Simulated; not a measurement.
Theory: DFT PBE, scalar-relativistic, plane waves, PAW. Settings: cutoff 420 eV, Γ-centred meshes spaced at most about 0.3 Å⁻¹, and about 0.25 Å⁻¹ or finer for metals (2π included), Gaussian smearing. No spin polarisation.

Temperature and zero-point effects are left out.

Two forms of SbBr were relaxed alike.

A.

```
CELL_PARAMETERS angstrom
3.54272 0.00000 0.00000
-1.77136 3.06809 0.00000
0.00000 0.00000 5.54821
ATOMIC_POSITIONS crystal
Sb 0.00000 0.00000 0.00000
Br 0.00000 0.00000 0.50000
```

B.

```
CELL_PARAMETERS angstrom
3.35155 0.00000 0.00000
0.00000 3.35155 0.00000
0.00000 0.00000 4.78683
ATOMIC_POSITIONS crystal
Sb 0.50000 0.50000 0.50000
Br 0.00000 0.00000 0.00000
```

Problem. Which form is favoured at zero pressure, and by what margin per atom?

Solution. A is lower, by 291 meV/atom. A has space group P6/mmm (No. 191), 30.2 Å³/atom and no gap on its mesh; B has space group P4/mmm (No. 123), 26.9 Å³/atom and no gap. Counting Br atoms around Sb (those within 1.25 times the shortest such distance or 1.15 times the sum of covalent radii, 1.27 where that leaves under three; the shortest distance is added where it exceeds 1.18 times the sum of covalent radii), A has Sb 2 and B has Sb 8 from 3.4 Å. In A, Sb is surrounded by 2 Br at 2.77 Å; around Br lie 2 Sb at 2.77 Å. In B, Sb has 4 Sb at 3.35 Å and 8 Br at 3.37 Å; around Br lie 4 Br at 3.35 Å and 8 Sb at 3.37 Å. Both come from invented guesses.

Weakly bound directions are ill-defined at this level, which has no dispersion term (P6/mmm), and this can change margins and order among such cells. Spin–orbit coupling, which can matter for Sb, is left out. Cells relaxed within their symmetry can be saddle points.
